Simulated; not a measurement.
An ordered 8-atom cell of Al4AsN3 on the zincblende lattice (I-42m) at its r2SCAN geometry, run at 2 levels of theory. These are computed values for a non-magnetic cell that may be hypothetical; none is a measurement.

The PBE+SOC input:
```yaml
crystal:
  lattice:
    - [-2.3808706432, 2.3808706432, 4.5202561]
    - [2.3808706432, -2.3808706432, 4.5202561]
    - [2.3808706432, 2.3808706432, -4.5202561]
  atoms:
    - { symbol: "N", position: [0.25, 0.75, 0.5] }
    - { symbol: Al, position: [0.8546622929, 0.4255040747, 0.0] }
    - { symbol: "N", position: [0.5, 0.5, 0.0] }
    - { symbol: Al, position: [0.1453377071, 0.1453377071, 0.5708417819] }
    - { symbol: "N", position: [0.75, 0.25, 0.5] }
    - { symbol: Al, position: [0.4255040747, 0.8546622929, 0.0] }
    - { symbol: As, position: [0.0, 0.0, 0.0] }
    - { symbol: Al, position: [0.5744959253, 0.5744959253, 0.4291582181] }
kpoints:
  mp_grid: { grid: [8, 8, 8] }
  band_path:
    path:
      - [0.0, 0.0, 0.0]
      - [0.0, 0.0, 0.5]
      - [0.25, 0.25, 0.25]
      - [0.0, 0.5, 0.0]
      - [0.5, 0.5, -0.5]
      - [0.3193562378, 0.6806437622, -0.3193562378]
      - [-0.3193562378, 0.3193562378, 0.3193562378]
      - [-0.1387124756, 0.1387124756, 0.5]
      - [0.5, 0.5, -0.1387124756]
    npoints: 1
hamiltonian:
  xc: pbe
scf:
  occupations: { method: fermi_dirac, width: 0.02 }
  n_extra_bands: 12
magnetization:
  noncollinear: true
  spin_orbit: true
output:
  forces: true
  stress: true
  eigenvalues: true
```

Main results, then, where recorded, the levels near the gap in eV from the Fermi energy (columns number the bands from 0), one row a point of the path (Γ, X, P, N, M, S, S₀, R, G):
```
Crystal: 8 atoms, lattice volume = 102.493 Å³
Symmetry: 8 space group operations + 8 with time reversal
Magnetic group: BNS 121.328 (UNI 988)
```
```
Basis set: ecut = 420 eV, 1991 PW (Γ)
k-points: 59 of 512 (time reversal used)
SCF converged after 10 iterations
Free energy (F): -8165.169005 eV
Fermi energy:    8.270323 eV
--- Forces (eV/Å), atoms counted from 1 ---
  atom   1  N       0.00000      0.00000      0.00000
  atom   2  Al      0.08874    -0.08874      0.10950
  atom   3  N       0.00000      0.00000      0.00000
  atom   4  Al      0.08874      0.08874    -0.10950
  atom   5  N       0.00000      0.00000      0.00000
  atom   6  Al    -0.08874      0.08874      0.10950
  atom   7  As      0.00000      0.00000      0.00000
  atom   8  Al    -0.08874    -0.08874    -0.10950
--- Stress (GPa, compression-positive) ---
        3.644409       0.000000       0.000000
        0.000000       3.644409       0.000000
        0.000000       0.000000       3.080067
  P = ⅓ Tr σ = 3.4563 GPa (34.563 kbar)
```
```tsv
band_34	band_35	band_36	band_37	band_38	band_39	band_40	band_41	band_42	band_43	band_44	band_45	band_46	band_47
-3.356	-3.356	-0.862	-0.862	-0.700	-0.700	-0.620	-0.620	0.248	0.248	3.317	3.317	4.172	4.172
-2.051	-2.051	-0.965	-0.965	-0.843	-0.843	-0.266	-0.266	3.340	3.340	3.742	3.742	4.231	4.231
-2.544	-2.544	-1.215	-1.215	-0.744	-0.744	-0.654	-0.654	3.824	3.824	4.290	4.290	4.298	4.298
-2.384	-2.384	-1.755	-1.755	-1.642	-1.642	-0.780	-0.780	3.176	3.176	3.499	3.499	4.895	4.895
-2.835	-2.835	-2.322	-2.322	-1.018	-1.018	-0.894	-0.894	0.625	0.625	2.283	2.283	3.417	3.417
-2.864	-2.861	-1.640	-1.607	-1.153	-1.114	-0.965	-0.965	1.982	1.983	4.175	4.176	4.328	4.335
-2.864	-2.861	-1.640	-1.607	-1.153	-1.114	-0.965	-0.965	1.982	1.983	4.175	4.176	4.328	4.335
-2.366	-2.362	-1.165	-1.152	-0.920	-0.917	-0.713	-0.709	3.149	3.150	3.622	3.628	4.734	4.740
-2.366	-2.362	-1.165	-1.152	-0.920	-0.917	-0.713	-0.709	3.149	3.150	3.622	3.628	4.734	4.740
```

With PBE+SOC the valence top lies at X and the conduction bottom at Γ, 0.51 eV higher; the smallest vertical gap, at Γ, is 0.87 eV.

Question: Another run on the same cell gave
```
Basis set: ecut = 500 eV, 2601 PW (Γ)
k-points: 59 of 512 (time reversal used)
SCF converged after 8 iterations
Free energy (F): -8189.162193 eV
Fermi energy:    7.807151 eV
--- Forces (eV/Å), atoms counted from 1 ---
  atom   1  N       0.00000      0.00000      0.00000
  atom   2  Al      0.00102    -0.00102      0.00119
  atom   3  N       0.00000      0.00000      0.00000
  atom   4  Al      0.00102      0.00102    -0.00119
  atom   5  N       0.00000      0.00000      0.00000
  atom   6  Al    -0.00102      0.00102      0.00119
  atom   7  As      0.00000      0.00000      0.00000
  atom   8  Al    -0.00102    -0.00102    -0.00119
--- Stress (GPa, compression-positive) ---
        0.003910       0.000000       0.000000
        0.000000       0.003910       0.000000
        0.000000       0.000000       0.000941
  P = ⅓ Tr σ = 0.0029 GPa (0.029 kbar)
```
```tsv
band_17	band_18	band_19	band_20	band_21	band_22	band_23
-3.210	-0.563	-0.420	-0.420	0.972	4.209	5.039
-1.867	-0.654	-0.638	0.000	4.215	4.575	5.089
-2.348	-0.921	-0.442	-0.442	4.677	5.182	5.182
-2.188	-1.474	-1.420	-0.509	3.975	4.313	5.744
-2.646	-2.091	-0.714	-0.714	1.345	3.042	4.236
-2.682	-1.371	-0.878	-0.720	2.731	4.978	5.206
-2.682	-1.371	-0.878	-0.720	2.731	4.978	5.206
-2.175	-0.867	-0.679	-0.447	3.936	4.495	5.627
-2.175	-0.867	-0.679	-0.447	3.936	4.495	5.627
```
Which level of theory and mesh gave it?

Answer: It is r2SCAN, on 8×8×8; the blocks that differ from the first input, but for the band path:
```yaml
hamiltonian:
  xc: r2scan
scf:
  occupations: { method: fixed }
  n_extra_bands: 6
```
(magnetization left out)
With r2SCAN the valence top lies at X and the conduction bottom at Γ, 0.97 eV higher; the smallest vertical gap, at Γ, is 1.39 eV. The mean stress is close to zero (0.00 GPa).

Totals of different functionals, or with and without spin-orbit coupling, can't be compared.

Only the levels marked +SOC include spin-orbit coupling.

Run times: 5 timed runs behind this (inputs of 8 atoms) took 14 to 62 s of wall time each (median 43 s), on 2 threads of AMD EPYC 7R13 (Zen 3), plus one NVIDIA H100 GPU for one of the runs. Of these: PBE band structure, 14 s on 2 threads; r2SCAN single point, 18 s on 2 threads; r2SCAN relaxation, 54 s on 2 threads; PBE relaxation, 62 s on 2 threads. Launch command of the longest: `dft run input.yaml --threads 2 --pin off --max-ram 29491MiB --backend cpu --events-out ev --progress --plain --runs-dir out`. Each time covers all that its run computed. The hosts were shared with other jobs. The program was a development build.
